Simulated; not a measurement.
All numbers below come from DFT PBE, scalar-relativistic, plane waves, PAW. Settings: cutoff 420 eV, Γ-centred meshes spaced at most about 0.3 Å⁻¹, and about 0.25 Å⁻¹ or finer for metals (2π included), Gaussian smearing. Spin is collinear in cells that carry moments; the others ran without spin or lost their moments.

All energies are static (0 K, no zero-point motion).

Compare these two cells of Sr₂ZrO₃, each relaxed at this level.

A. (parallel moments up to 1.0 μB, small opposite ones on other atoms) Space group P6/mmm (No. 191), hexagonal, a = 6.431 Å, c = 3.214 Å. Around Sr lie 6 O at 2.46 Å, 2 Sr at 3.21 Å, 3 Zr at 3.71 Å and 3 Sr at 3.71 Å; around Zr lie 2 Zr at 3.21 Å, 12 O at 3.59 Å and 6 Sr at 3.71 Å; O has 4 Sr at 2.46 Å, 6 O at 3.21–3.22 Å and 4 Zr at 3.59 Å.

B. (no moments) Space group P-3m1 (No. 164), trigonal, a = 3.474 Å, c = 8.692 Å. Sr has 6 O at 2.53–2.59 Å and 3 Zr at 3.45 Å; Zr is surrounded by 6 O at 2.32 Å and 6 Sr at 3.45 Å; around O on a site of symmetry 3m lie 3 Zr at 2.32 Å and 3 Sr at 2.59 Å; around O on a site of symmetry -3m lie 6 Sr at 2.53 Å.

Question: Which is lower in energy, and by how much?

Answer: B is lower, by 1.26 eV/atom. A has space group P6/mmm (No. 191), 19.2 Å³/atom and no gap on its mesh; B has Sr and Zr ordered on rock salt sites, space group P-3m1 (No. 164), 15.1 Å³/atom and no gap. Counting O atoms around Sr and Zr (those within 1.25 times the shortest such distance or 1.15 times the sum of covalent radii; the shortest distance is added where it is long for a bond), A has Sr 6, Zr 12 from 3.6 Å and B has Sr 6, Zr 6. Their magnetic states differ too. The denser one is the lower, and pressure would at first widen the difference. Both come from invented guesses.

Another magnetic order may lie lower. Cells relaxed within their symmetry can be saddle points.
